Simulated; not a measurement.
Cs3CdBr5 at a changed volume: Coordination and 133Cs quadrupole coupling

Cell: a computed structure from the Materials Project (it need not be an observed phase), relaxed with PBE at fixed cell and then changed (volume scaled by 1.06, ions relaxed).

Space group I4/mcm (No. 140); a = 9.8476, c = 16.2844 Å.

```csv
site,Wyckoff,site symmetry,x,y,z
Cs1,8h,m.2m,0.6610,0.1610,0.0000
Cs5,4a,422,0.0000,0.0000,0.7500
Cd,4b,-42m,0.5000,0.0000,0.2500
Br9,16l,..m,0.1479,0.6479,0.1507
Br17,4c,4/m..,0.0000,0.0000,0.0000
```

One atom of each set is listed; the run and its k-mesh use a cell of 18 atoms with edges of 10.71, 10.71, 10.71 Å.

The numbers come from a DFT calculation (PBE, plane waves and PAW, scalar-relativistic, 420 eV cutoff, Γ-centred 4×4×4 k-points, Fermi–Dirac smearing 0.02 eV).

Q(133Cs) = -3.430 mb.

Question: Order the Cs environments from the weakest to the strongest quadrupole coupling.
A. Cs1: 8 Br at 3.62–3.91 Å
B. Cs5: 10 Br at 4.07–4.09 Å

Answer: B (0.167 MHz, η = 0.00), A (0.461 MHz, η = 0.09).

An axis of threefold or higher order runs through Cs5, so V_zz lies along it and η is zero. Like point charges on the first shell alone (each adding as 1/d³) would give the same order.

Without spin–orbit coupling (the program notes it for Cs) the gradients can shift by some per cent, and by up to a factor of two, as the program warns.

The run behind this (18 atoms in its input) took 1.9 min of wall time on 2 threads of Arm Neoverse V1, with a peak memory of 1.9 GiB. The command was `dft run input.yaml --threads 2 --pin off --max-ram 5120MiB --backend cpu --events-out ev --progress --plain --runs-dir out`. The host was shared, so the time is rough. The program was a development build.
